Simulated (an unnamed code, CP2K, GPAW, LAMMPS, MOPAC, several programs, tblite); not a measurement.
## Many methods on one cell: Cd₂SeS (ordering on zincblende)

An ordered 4-atom cell of Cd₂SeS on the zincblende lattice (P-4m2), relaxed with r2SCAN in the unnamed code, was computed with several methods. The symmetry is P-4m2 (No. 115, tetragonal); a = 4.248 Å, c = 6.001 Å in the conventional setting, 27.07 Å³ an atom. S is surrounded by 4 Cd at 2.56 Å; Cd is surrounded by 2 S at 2.56 Å and 2 Se at 2.64 Å; Se is surrounded by 4 Cd at 2.64 Å. These are computed values for a spin-unpolarised cell that may be hypothetical; none is a measurement.

```xyz
4
Lattice="4.2477 0.0000 0.0000 0.0000 4.2477 0.0000 0.0000 0.0000 6.0011" Properties=species:S:1:pos:R:3 pbc="T T T"
S     0.0000    0.0000    0.0000
Cd    0.0000    2.1239    4.5726
Se    2.1239    2.1239    3.0005
Cd    2.1239    0.0000    1.4285
```

Gaps and times are for a single point on this cell; volume and bulk modulus come from each method's own relaxation or energy curve at fixed shape, which is too stiff where a cell has free coordinates or axes. Times are rough, from shared hosts (Arm Neoverse V2), and each method has its own mesh and cell size. A dagger marks a closed or tiny gap in a crystal that DFT finds insulating: a failure of the method or a wrong SCF state. A double dagger marks a value from a curve with shape and coordinates held. A star marks a curve whose lowest point is an end point. PM6 (MOPAC), PM7 (MOPAC), GFN1-xTB (tblite), GFN2-xTB (tblite) treat a cluster of cells at its zone centre, which samples few k points: where these miss a band edge, the gap comes out too large for that reason alone. Gaps from k meshes are read at a limited set of points (mesh, symmetry points, PBE's band edges), so each method's own least gap may be somewhat smaller. Force fields have no electrons; where one was fitted to this phase, its volume and modulus reflect the fit. xTB and the PM methods were fitted mostly to molecules, and can miss a solid's gap by electronvolts. Minimal bases can be far off for gaps. GLLB-SC's gap includes the derivative discontinuity. d marks a direct gap, i an indirect one (no mark: not told apart), a dash a value that wasn't computed or didn't pass its checks.

```csv
method,kind,gap (eV),own volume (Å³/atom),bulk modulus (GPa),atoms computed,processor time
CdTeZnSeHgS0.sw (LAMMPS),force field,–,26.23,57‡,4,–
GFN1-xTB (tblite),tight binding,0.00†,29.63*‡,37*‡,32,–
PM7 (MOPAC),semi-empirical,5.43,28.80‡,106‡,32,–
light PBE (260 eV and a coarse mesh),light plane-wave,0.71 d,–,–,4,1.6 s
GFN2-xTB (tblite),tight binding,1.22,29.64*‡,23*‡,32,–
PBE/SZV (CP2K),small basis,0.80 d,28.10‡,58‡,4,–
PM6 (MOPAC),semi-empirical,2.93,–,–,32,–
PBE,semilocal,0.77 d,27.82,49‡,4,12 s
PBE/single zeta (GPAW),small basis,0.80 d,–,–,4,–
PBE/DZVP (CP2K),small basis,0.75 d,28.31‡,48‡,4,–
GLLB-SC (GPAW),model potential,1.76,–,–,4,–
r2SCAN,semilocal,1.23 d,27.07,56‡,4,27 s
```

Against r2SCAN (1.23 eV) and with closed or daggered gaps left aside, the nearest gap at the points sampled is that of GFN2-xTB (tblite) (-0.01 eV) and the farthest that of PM7 (MOPAC) (+4.20 eV). r2SCAN is only a yardstick of convenience: semilocal gaps usually lie below measured ones, which GLLB-SC and hybrids aim to mend.

Volumes against r2SCAN's: CdTeZnSeHgS0.sw (LAMMPS) -3.1 %, PBE +2.8 %.

Spin-orbit coupling is left out.
